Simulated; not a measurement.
Level of theory: DFT PBE, scalar-relativistic, plane waves, PAW. All cells share a 420 eV cutoff and Γ-centred k meshes spaced at most about 0.3 Å⁻¹ (about 0.25 or finer for metals, 2π included). No spin polarisation.

These are static total energies at zero pressure.

Question: Which of these relaxed structures of Cd3Te2O is the lowest in energy?
A.

```cif
data_structure
_symmetry_space_group_name_H-M 'P6/mmm'
_symmetry_Int_Tables_number 191
_cell_length_a 7.4717
_cell_length_b 7.4717
_cell_length_c 4.0987
_cell_angle_alpha 90.000
_cell_angle_beta 90.000
_cell_angle_gamma 120.000
_cell_volume 198.16
loop_
_atom_site_label
_atom_site_type_symbol
_atom_site_symmetry_multiplicity
_atom_site_Wyckoff_symbol
_atom_site_fract_x
_atom_site_fract_y
_atom_site_fract_z
_atom_site_occupancy
Cd1 Cd 3 g 0.50000 0.00000 0.50000 1
Te1 Te 2 c 0.66667 0.33333 0.00000 1
O1 O 1 a 0.00000 0.00000 0.00000 1
```

B.

```cif
data_structure
_symmetry_space_group_name_H-M 'P-6m2'
_symmetry_Int_Tables_number 187
_cell_length_a 5.5085
_cell_length_b 5.5085
_cell_length_c 5.5797
_cell_angle_alpha 90.000
_cell_angle_beta 90.000
_cell_angle_gamma 120.000
_cell_volume 146.63
loop_
_atom_site_label
_atom_site_type_symbol
_atom_site_symmetry_multiplicity
_atom_site_Wyckoff_symbol
_atom_site_fract_x
_atom_site_fract_y
_atom_site_fract_z
_atom_site_occupancy
Cd1 Cd 1 b 0.00000 0.00000 0.50000 1
Cd2 Cd 1 d 0.33333 0.66667 0.50000 1
Cd3 Cd 1 a 0.00000 0.00000 0.00000 1
Te1 Te 1 c 0.33333 0.66667 0.00000 1
Te2 Te 1 e 0.66667 0.33333 0.00000 1
O1 O 1 f 0.66667 0.33333 0.50000 1
```

C.

```cif
data_structure
_symmetry_space_group_name_H-M 'I4/mmm'
_symmetry_Int_Tables_number 139
_cell_length_a 5.4742
_cell_length_b 5.4742
_cell_length_c 12.0900
_cell_angle_alpha 90.000
_cell_angle_beta 90.000
_cell_angle_gamma 90.000
_cell_volume 362.30
loop_
_atom_site_label
_atom_site_type_symbol
_atom_site_symmetry_multiplicity
_atom_site_Wyckoff_symbol
_atom_site_fract_x
_atom_site_fract_y
_atom_site_fract_z
_atom_site_occupancy
Cd1 Cd 4 d 0.00000 0.50000 0.25000 1
Cd2 Cd 2 b 0.50000 0.50000 0.00000 1
Te1 Te 4 c 0.00000 0.50000 0.00000 1
O1 O 2 a 0.00000 0.00000 0.00000 1
```

Answer: B. The next of these, C, lies 52 meV/atom higher. Forms: B P-6m2; C I4/mmm; A P6/mmm. All come from invented guesses. The lowest form computed isn't among them: it has space group P-3m1 (No. 164), 23.0 Å³/atom and lies 0.55 eV/atom below the best shown. Even the lowest of the cells shown lies +0.22 eV/atom against the elements.

Spin–orbit coupling, which can matter for Te, is left out. Cells relaxed within their symmetry can be saddle points. Some types were kept out of the candidates beforehand, so the set may lack a known form.
